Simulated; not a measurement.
# Charge transition levels of Cu started on a Ga site in wurtzite GaN

Supercell of 96 atoms (a = 9.548 Å, b = 11.025 Å, c = 10.371 Å, α = 90.00°, β = 90.00°, γ = 90.00°), the single k point (¼, ¼, ¼) without its symmetry partners, the program with PAW and plane waves, without spin–orbit coupling. Each charge state was relaxed with PBEsol; other functionals are single points on PBEsol atoms unless said otherwise; where several starts ran, each row takes the lowest. The valence top and gap of the host come from its small cell on a dense mesh, with the band extrema sought between the mesh points, lined up by the mean potential. Energies hold the monopole and alignment terms (assumed dielectric constant 9.5) and put the Fermi level at the host's valence top.

PBEsol (host gap 1.87 eV):

| charge | energy less that of q = 0 (eV) | moment (μB) | nearest atoms to the placed atom or the middle of the vacant sites (Å) |
| --- | --- | --- | --- |
| 0 | 0.000 | 2.0 | N 1.97, N 1.97, N 1.97, N 1.98 |
| −1 | 0.842 | 1.0 | N 1.99, N 2.01, N 2.01, N 2.02 |
| −2* | 2.775 | 0 (no spin) | N 2.01, N 2.05, N 2.06, N 2.07 |

Q: Where do the PBEsol transition levels lie? A level (q/q′) is [E(q′) − E(q)]/(q − q′).

A: Among the charges computed, from the valence top: (0/−1) at 0.84 eV; (−1/−2) at 1.93 eV (with a starred state), above the gap.

Q: With a host gap of 3.19 eV, estimate where HSE06 (atoms relaxed with HSE06) puts the levels of the charges 0, −2.

A: Among the charges computed, from the valence top: (0/−2) at 1.99 eV, across charges that are missing here (it is a level only if those are never the lowest).

HSE06 (atoms relaxed with HSE06) (host gap 3.19 eV):

```
charge  energy less that of q = 0 (eV)  moment (μB)  nearest atoms to the placed atom or the middle of the vacant sites (Å)
     0                           0.000          2.0                                          N 1.96, N 1.97, N 1.98, N 1.98
    −2                           3.980  0 (no spin)                                          N 2.05, N 2.09, N 2.10, N 2.10
```

* the charge sits partly or wholly in a band of the host, so this cell can't place a level with this state, and a match or miss with it says little.

A level within a few tenths of an eV of an edge may be shallow, or near the edge only because that functional's gap is too small. A cell of this size at one k point can't place a shallow carrier.

Semilocal functionals tend to spread a hole or an electron that a hybrid traps.

By PBEsol the host's top filled band at this k point lies 0.13 eV below the valence top and its lowest empty band 1.00 eV above the conduction edge. A charge in those bands shifts the levels by as much, and the point-charge term doesn't apply to it.

A level outside the gap means that one of its two charge states isn't stable for a Fermi level in the gap, in this cell.

Substitutional Cu acts as a deep acceptor here. The PBEsol (0/−1) level lies near the middle of that functional's gap, much too far from the valence top for efficient hole doping. In HSE06 the doubly negative state falls below the neutral one once the Fermi level passes 1.99 eV, so Cu should compensate donors in n-type material.

Replacing trivalent Ga leaves two holes in the t2 states, which mix Cu 3d with N 2p and are antibonding between them. Parallel spins in these orbitals account for the neutral moment of 2.0 μB, formally d8 Cu(III), though covalency probably puts part of the hole density on nitrogen. One added electron leaves a single hole and 1.0 μB. Filling the antibonding states also weakens the Cu–N bonds: in HSE06 they lengthen from 1.96–1.98 Å in the neutral state to 2.05–2.10 Å in the doubly negative one, as expected on approaching d10 Cu(I). The local moments alone don't establish magnetic order between Cu centres.

Wall times, where recorded: PBEsol single point (4 runs), 1.5 to 21 s each on 2 to 8 threads, plus one NVIDIA GB300 GPU for one of the runs; PBEsol relaxation (3 runs, 96 atoms), 5.6 to 14 s each on one NVIDIA GB200 GPU, with 8 threads; HSE06 relaxation (4 runs, 96 atoms), 41 s to 3.4 min each on one NVIDIA GB200 or GB300 GPU, with 8 threads; HSE06 single point (3 runs), 25 s to 2.9 min each on 2 to 8 threads, plus one NVIDIA GB300 GPU for one of the runs. They ran on 2 to 8 threads of Arm Neoverse V2 (where recorded), plus one NVIDIA GB200 or GB300 GPU for 9 of the runs. Launch command of the longest: `dft run in.yaml --threads 8 --pin off --max-ram 118750MiB --runs-dir r --events-out ev --progress --plain --backend cuda --devices 0, --max-vram 170GiB`. This isn't a like-for-like benchmark. Some machines were shared with other jobs. The program was a development build.
